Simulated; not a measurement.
A generator proposed this cell of Cd3HgS4.

```
CELL_PARAMETERS angstrom
5.78364 0.00000 0.00000
0.00000 5.78364 0.00000
0.00000 0.00000 5.78364
ATOMIC_POSITIONS crystal
Cd 0.00000 0.00000 0.50000
Cd 0.00000 0.50000 0.00000
Cd 0.50000 0.00000 0.00000
Hg 0.50000 0.50000 0.50000
S 0.75000 0.75000 0.75000
S 0.75000 0.25000 0.25000
S 0.25000 0.75000 0.25000
S 0.25000 0.25000 0.75000
```

These are results of DFT PBE, scalar-relativistic, plane waves, PAW, not measurements. Plane waves to 420 eV, a k mesh through Γ of 4×4×4 on the computed 8-atom cell and Gaussian smearing (0.10 eV); no spin polarisation.

Formation energies are uncorrected and refer to the elements' standard structures at the same level. The references include crystalline Hg.

**Question.** What does a single point on this coarse mesh give?

**Answer.** The pressure is 5.2 GPa (it wants to expand), the largest force is 0.21 eV/Å, and the energy is −0.50 eV/atom against the elements. The shortest distance is 2.50 Å.

**Question.** How much does it gain on relaxing, and where does it end?

**Answer.** Relaxing gains about 0.03 eV/atom in 6 ionic steps and ends at −0.530 eV/atom on the finer mesh. The symmetry stays P-43m (No. 215). The volume per atom grows by 8.5 %, from 24.2 to 26.2 Å³. The shortest distance goes from 2.50 Å (Cd–S and Hg–S) to 2.57 Å (Cd–S). Conventional cell: a = 5.942 Å. Around Cd lie 4 S at 2.57 Å; Hg has 4 S at 2.59 Å; S is surrounded by 3 Cd at 2.57 Å and 1 Hg at 2.59 Å.

The last run used a 6×6×6 mesh for its 8-atom cell and Gaussian smearing of 0.02 eV. Spin–orbit coupling, which can matter for Hg, is left out. The reference form of S is held partly by dispersion forces, which this level lacks. The relaxation can't lower the symmetry of the start. A later test with randomly moved atoms came back to the same energy, though modes that don't fit the test's cell weren't probed.

Wall-clock times with 8 atoms in the input, where recorded: PBE single point, 9.7 s; PBE cell relaxation (2 runs), 40 to 71 s each. They ran on one thread of Intel Xeon Platinum 8259CL (Skylake/Cascade Lake). Launch command: `dft run input.yaml --threads 1 --pin off --max-ram 2560MiB --backend cpu --events-out ev --progress --plain --runs-dir out`. This isn't a like-for-like benchmark. The hosts were shared, and the program was a development build.
